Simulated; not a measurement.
# FeP₂ (CdI2-type structure)

Method: PBE, scalar-relativistic; collinear spin; PAW, 420 eV, 12×12×8 k-mesh, Gaussian smearing of 0.05 eV. The datasets are the program's generated set soft_2.

Space group P-3m1 (No. 164). a = 3.008 Å, b = 3.008 Å, c = 4.790 Å, α = 90.00°, β = 90.00°, γ = 120.00°
```json
{"atom": "Fe", "site": "1a", "symmetry": "-3m.", "x": "0.0000", "y": "0.0000", "z": "0.0000"}
{"atom": "P", "site": "2d", "symmetry": "3m.", "x": "0.3333", "y": "0.6667", "z": "0.3177"}
```

The structure was built from a prototype; whether the compound forms in it isn't claimed.

Magnetic state: ferromagnetic, site spin moments Fe 1.26 μB.

Problem. Which orbitals carry the states at the Fermi level, and how many states are there?

Solution. Within 0.1 eV of it: Fe 3d 63 %, P 3p 31 % (shares among the projected shells; no valence p shell of Fe is among them). The density of states at the Fermi level is about 1.7 states/eV per cell, averaged over 0.3 eV.

Density of states (tetrahedra, averaged over 0.3 eV; states/eV per cell of 3 atoms; energy in eV from the Fermi level; projections on Löwdin-orthogonalised atomic orbitals, summed over sites):

| E | total | P 3p | Fe 3d up | Fe 3d down | P 3s | Fe 4s |
| --- | --- | --- | --- | --- | --- | --- |
| -6.70 | 1.37 | 1.05 | 0.10 | 0.07 | 0.08 | 0.05 |
| -6.40 | 1.11 | 0.82 | 0.09 | 0.06 | 0.07 | 0.05 |
| -6.10 | 1.40 | 0.98 | 0.15 | 0.08 | 0.11 | 0.07 |
| -5.80 | 1.54 | 1.00 | 0.21 | 0.12 | 0.13 | 0.06 |
| -5.50 | 1.54 | 0.96 | 0.22 | 0.16 | 0.13 | 0.04 |
| -5.20 | 1.38 | 0.87 | 0.19 | 0.15 | 0.11 | 0.03 |
| -4.90 | 1.24 | 0.81 | 0.17 | 0.13 | 0.09 | 0.02 |
| -4.60 | 1.05 | 0.70 | 0.14 | 0.11 | 0.07 | 0.02 |
| -4.30 | 0.84 | 0.54 | 0.13 | 0.08 | 0.05 | 0.01 |
| -4.00 | 0.82 | 0.50 | 0.17 | 0.08 | 0.04 | 0.01 |
| -3.70 | 1.16 | 0.58 | 0.40 | 0.09 | 0.04 | 0.03 |
| -3.40 | 2.24 | 0.87 | 1.03 | 0.14 | 0.07 | 0.06 |
| -3.10 | 3.23 | 1.21 | 1.33 | 0.40 | 0.12 | 0.06 |
| -2.80 | 3.82 | 1.33 | 1.61 | 0.60 | 0.13 | 0.04 |
| -2.50 | 3.14 | 0.96 | 1.19 | 0.74 | 0.13 | 0.02 |
| -2.20 | 3.66 | 1.04 | 1.08 | 1.27 | 0.13 | 0.01 |
| -1.90 | 3.43 | 0.86 | 1.31 | 1.04 | 0.10 | 0.01 |
| -1.60 | 2.03 | 0.49 | 0.52 | 0.87 | 0.07 | 0.01 |
| -1.30 | 2.19 | 0.47 | 0.78 | 0.79 | 0.08 | 0.01 |
| -1.00 | 2.49 | 0.49 | 1.10 | 0.78 | 0.07 | 0.01 |
| -0.70 | 1.94 | 0.46 | 0.82 | 0.53 | 0.06 | 0.03 |
| -0.40 | 1.72 | 0.48 | 0.62 | 0.45 | 0.08 | 0.04 |
| -0.10 | 1.73 | 0.50 | 0.29 | 0.78 | 0.09 | 0.02 |
| 0.20 | 1.64 | 0.47 | 0.18 | 0.84 | 0.09 | 0.01 |
| 0.50 | 1.94 | 0.51 | 0.17 | 1.10 | 0.09 | 0.02 |
| 0.80 | 2.02 | 0.62 | 0.18 | 1.01 | 0.11 | 0.04 |
| 1.10 | 1.92 | 0.77 | 0.28 | 0.58 | 0.16 | 0.06 |
| 1.40 | 1.73 | 0.86 | 0.20 | 0.38 | 0.15 | 0.05 |
| 1.70 | 1.66 | 0.80 | 0.14 | 0.43 | 0.16 | 0.05 |
| 2.00 | 1.30 | 0.61 | 0.17 | 0.25 | 0.14 | 0.05 |
| 2.30 | 1.40 | 0.71 | 0.16 | 0.23 | 0.14 | 0.05 |
| 2.60 | 1.47 | 0.77 | 0.11 | 0.28 | 0.13 | 0.06 |
| 2.90 | 1.28 | 0.72 | 0.10 | 0.19 | 0.11 | 0.05 |
| 3.20 | 1.31 | 0.76 | 0.10 | 0.15 | 0.10 | 0.05 |
| 3.50 | 1.41 | 0.87 | 0.10 | 0.14 | 0.10 | 0.04 |
| 3.80 | 1.35 | 0.83 | 0.09 | 0.14 | 0.09 | 0.04 |
| 4.10 | 1.45 | 0.89 | 0.09 | 0.14 | 0.09 | 0.05 |

The run wasn't fully tested for a lower electronic state. Site moments are of spin, integrated over atomic spheres. The moments were started parallel, and the real magnetic order may be another.

The run behind this (3 atoms in its input, 3 SCF iterations) took 28 s of wall time on 2 threads of Arm Neoverse V2, with a peak memory of 0.63 GiB. Launch command: `dft run input.yaml --threads 2 --pin off --max-ram 2662MiB --backend cpu --events-out ev --progress --plain --runs-dir out`. The host was shared, so the time is rough. The program was a development build.
